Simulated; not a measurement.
Theory: DFT PBE, scalar-relativistic, plane waves, PAW. Settings: cutoff 420 eV, Γ-centred meshes spaced at most about 0.3 Å⁻¹ (2π included), Gaussian smearing. No spin polarisation.

All energies are static (0 K, no zero-point motion).

Two relaxed structures of Sc2AlN3:

A.

```cif
data_structure
_symmetry_space_group_name_H-M 'P6_3mc'
_symmetry_Int_Tables_number 186
_cell_length_a 3.4393
_cell_length_b 3.4393
_cell_length_c 15.3362
_cell_angle_alpha 90.000
_cell_angle_beta 90.000
_cell_angle_gamma 120.000
_cell_volume 157.10
loop_
_atom_site_label
_atom_site_type_symbol
_atom_site_symmetry_multiplicity
_atom_site_Wyckoff_symbol
_atom_site_fract_x
_atom_site_fract_y
_atom_site_fract_z
_atom_site_occupancy
Sc1 Sc 2 b 0.33333 0.66667 0.33319 1
Sc2 Sc 2 b 0.33333 0.66667 0.65657 1
Al1 Al 2 b 0.33333 0.66667 0.00115 1
N1 N 2 b 0.33333 0.66667 0.12427 1
N2 N 2 b 0.33333 0.66667 0.47374 1
N3 N 2 b 0.33333 0.66667 0.79609 1
```

B.

```cif
data_structure
_symmetry_space_group_name_H-M 'P-3m1'
_symmetry_Int_Tables_number 164
_cell_length_a 3.1021
_cell_length_b 3.1021
_cell_length_c 7.5443
_cell_angle_alpha 90.000
_cell_angle_beta 90.000
_cell_angle_gamma 120.000
_cell_volume 62.87
loop_
_atom_site_label
_atom_site_type_symbol
_atom_site_symmetry_multiplicity
_atom_site_Wyckoff_symbol
_atom_site_fract_x
_atom_site_fract_y
_atom_site_fract_z
_atom_site_occupancy
Sc1 Sc 2 d 0.33333 0.66667 0.32492 1
Al1 Al 1 a 0.00000 0.00000 0.00000 1
N1 N 2 d 0.33333 0.66667 0.84959 1
N2 N 1 b 0.00000 0.00000 0.50000 1
```

Question: Which would you expect to be lower, and how large is the difference?

Answer: B is lower, by 104 meV/atom. A has Sc and Al ordered on wurtzite sites, space group P6_3mc (No. 186), 13.1 Å³/atom and a gap of 3.19 eV on its mesh; B has Sc and Al ordered on rock salt sites, space group P-3m1 (No. 164), 10.5 Å³/atom and a gap of 0.42 eV. Counting N atoms around Al and Sc (those within 1.25 times the shortest such distance or 1.15 times the sum of covalent radii), A has Sc 4, Al 4 and B has Sc 6, Al 6. The denser one is the lower, and pressure would at first widen the difference. Both come from invented guesses. Shaken at random and relaxed again, B came back.

Kohn–Sham gaps at this level usually fall short of measured ones. Cells without such a test can be saddle points.
